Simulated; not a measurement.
**Relaxing tin (dhcp)**

These are results of DFT, PBEsol, plane waves (420 eV) with PAW, scalar-relativistic, not measurements. (PAW data from PBE, frozen cores regenerated.)

k-point mesh 11×11×3, Fermi-Dirac smearing 0.1 eV, no spin polarisation. Cell and atoms relax.

Starting structure:

```yaml
crystal:
  lattice:
    - [3.4098662044, 0.0, 0.0]
    - [-1.7049331022, 2.9530307565, 0.0]
    - [0.0, 0.0, 11.1366230234]
  atoms:
    - { symbol: Sn, position: [0.0, 0.0, 0.0] }
    - { symbol: Sn, position: [0.0, 0.0, 0.5] }
    - { symbol: Sn, position: [0.3333333333, 0.6666666667, 0.25] }
    - { symbol: Sn, position: [0.6666666667, 0.3333333333, 0.75] }
hamiltonian:
  xc: pbesol
  pseudopotentials:
    kind: paw
    paw:
      Sn: "pseudopotentials/Sn.paw"
basis:
  ecutwfc: 420
  fft_grid_basis: typed
kpoints:
  mp_grid: { grid: [11, 11, 3], shift: [0, 0, 0] }
magnetization:
  spin_polarized: false
scf:
  occupations: { method: fermi_dirac, width: 0.1 }
relax:
  max_steps: 60
  f_tol: 0.01
  cell: {}
```

Task: What cell does the relaxation end in?

Result: P6_3/mmc with a = 3.326 Å, c = 10.998 Å (c/a = 3.306); 26.35 Å³ per atom against 28.03 at the start (-6.0 %).

Task: How much energy does the relaxation gain?

Result: 17.3 meV per atom.

Path of the relaxation (the plane waves are chosen anew near the end, which can shift the energy a little):

```tsv
step	E − E(final) (meV/atom)	V (Å³/atom)	P (GPa)	max force (eV/Å)
0	17.27	28.035	-2.97	0.000
1	0.74	25.928	0.92	0.000
2	-0.33	26.393	-0.10	0.000
3	-0.36	26.347	0.00	0.000
4	0.00	26.347	0.00	0.000
```

Run time: the PBEsol relaxation behind this (4 atoms in its input) took 14 s (wall time) on 2 threads (processor not recorded). The program was a development build.
